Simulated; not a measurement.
Theory: DFT PBE, scalar-relativistic, plane waves, PAW. Settings: cutoff 420 eV, Γ-centred meshes spaced at most about 0.3 Å⁻¹, and about 0.25 Å⁻¹ or finer for metals (2π included), Gaussian smearing. Spin is collinear in cells that carry moments; the others ran without spin or lost their moments.

All energies are static (0 K, no zero-point motion).

Two forms of Yb4ScTl were relaxed alike.

A. (parallel moments up to 0.4 μB)

```
Yb Sc Tl
1.0
     3.61104    0.00000    0.00000
    -1.80552    3.12725    0.00000
     0.00000    0.00000   16.83195
Yb Sc Tl
4 1 1
Direct
  0.33333 0.66667 0.66229
  0.00000 0.00000 0.84710
  0.00000 0.00000 0.15290
  0.33333 0.66667 0.33771
  0.66667 0.33333 0.50000
  0.66667 0.33333 0.00000
```

B. (no moments)

```
Yb Sc Tl
1.0
     5.51841    0.00000    0.00000
    -2.75921    4.77909    0.00000
     0.00000    0.00000    6.58039
Yb Sc Tl
4 1 1
Cartesian
  0.0000 3.1861 4.9474
  0.0000 3.1861 1.6330
  2.7592 1.5930 4.9474
  2.7592 1.5930 1.6330
  0.0000 0.0000 0.0000
  0.0000 0.0000 3.2902
```

Problem. Which form is favoured at zero pressure, and by what margin per atom?

Solution. A is lower, by 13 meV/atom. A has space group P-6m2 (No. 187), 31.7 Å³/atom and no gap on its mesh; B has space group P6/mmm (No. 191), 28.9 Å³/atom and no gap. Counting all near atoms (those within 1.25 times the shortest distance at each site), A has Yb 12, Sc 12, Tl 12 and B has Yb 11, Sc 14, Tl 14. Their magnetic states differ too, which can make part of the margin. The lower one is the more open, so pressure narrows the difference. In A, Yb on its first site is surrounded by 3 Sc at 3.44 Å and 9 Yb at 3.61–3.74 Å; Sc has 6 Yb at 3.44 Å and 6 Sc at 3.61 Å; Tl is surrounded by 6 Yb at 3.31 Å and 6 Tl at 3.61 Å; 1 more site not described. In B, around Yb lie 5 Yb at 3.19–3.31 Å, 3 Sc at 3.58 Å and 3 Tl at 3.59 Å; Sc is surrounded by 2 Tl at 3.29 Å and 12 Yb at 3.58 Å; Tl is surrounded by 2 Sc at 3.29 Å and 12 Yb at 3.59 Å. Both come from invented guesses. The lowest form computed isn't among them: it has space group P-3m1 (No. 164), 31.6 Å³/atom and lies 15 meV/atom below the best shown.

For metals, differences of a few meV/atom aren't resolved. Spin–orbit coupling, which can matter for Tl, is left out. The 4f shell of Yb is treated without a Hubbard U. The magnetic state reached may not be the lowest. Cells relaxed within their symmetry can be saddle points. Some structure types and database cells were kept out of the candidates from the start, so a known form may be missing.
